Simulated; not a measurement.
## MgCd2Se under compression: one row to predict

The structure comes from a proposed guess, relaxed at this level; another structure or a mixture of phases may lie lower.

Method: DFT PBE, scalar-relativistic, plane waves, PAW. Plane waves to 420 eV, an 8×8×4 mesh through Γ for the 8-atom cell and 0.10 eV Gaussian smearing; no spin polarisation.

Space group P4/nmm:1 (No. 129). a = 3.928 Å, b = 3.928 Å, c = 12.098 Å, α = 90.00°, β = 90.00°, γ = 90.00°
| atom | site | symmetry | x | y | z |
| --- | --- | --- | --- | --- | --- |
| Mg | 2c | 4mm | 0.0000 | 0.5000 | 0.8766 |
| Cd | 2c | 4mm | 0.0000 | 0.5000 | 0.3398 |
| Cd | 2c | 4mm | 0.5000 | 0.0000 | 0.4149 |
| Se | 2c | 4mm | 0.0000 | 0.5000 | 0.1099 |

The cell was set to several volumes, with shape and atoms relaxed at each where symmetry leaves them free. Pressure is positive in compression, and energies count from the lowest row. No row has a gap on its mesh.

```
row  V (Å³/atom)  P (GPa)  ΔE (meV/atom)
  1       20.532     6.30           48.2
  2       21.232        ?              ?
  3       21.932     2.54           10.4
  4       22.632     1.14            2.4
  5       23.332     0.00            0.0
  6       24.032    -0.84            2.0
```

Question: Find B = −V·ΔP/ΔV from rows 4 and 6 and from rows 1 and 3, and from the two its slope B′ and its value B0 at zero pressure.

Answer: Rows 4 and 6 give −(22.632 + 24.032)/2 × (-0.84 − (1.14))/(24.032 − 22.632) = 33.0 GPa at a mean pressure of 0.15 GPa. Rows 1 and 3 give −(20.532 + 21.932)/2 × (2.54 − (6.30))/(21.932 − 20.532) = 57.0 GPa at a mean pressure of 4.42 GPa. So B′ = (57.0 − 33.0)/(4.42 − (0.15)) = 5.62 and B0 = 33.0 − 5.62 × (0.15) = 32.2 GPa. A third-order Birch–Murnaghan fit to all the energies gives B0 = 34.4 GPa and B′ = 5.6.

Question: Estimate the pressure and energy of row 2.

Answer: From row 5, V0 = 23.332 × (1 + (0.00)/32.2) = 23.332 Å³/atom. Murnaghan's form P = (B0/B′)·[(V0/V)^B′ − 1] gives (32.2/5.62) × [(23.332/21.232)^5.62 − 1] = 4.01 GPa; the computed pressure is 4.25 GPa, so the estimate is off by -0.24 GPa. The work of compression from row 3, with the mean of the two pressures, gives ΔE = 10.4 + (4.01 + 2.54)/2 × (21.932 − 21.232)/160.2 × 1000 = 24.7 meV/atom (1 eV/Å³ = 160.2 GPa); the computed value is 25.3 meV/atom.

All volumes keep the k mesh of the relaxed cell. A later test with randomly moved atoms ended 5 meV/atom lower on a coarse mesh, in P-1 at a loose tolerance, which is no clear verdict on its stability.

Wall times with 8 atoms in the input, where recorded: PBE fixed-volume relaxation (5 runs), 3.6 to 6.8 min each; PBE cell relaxation (2 runs), 59 s to 12 min each. They ran on one thread of Intel Xeon at 2.7 GHz. Launch command: `dft run input.yaml --threads 1 --pin off --max-ram 2560MiB --backend cpu --events-out ev --progress --plain --runs-dir out`. This isn't a like-for-like benchmark. The hosts were shared, and the program was a development build.
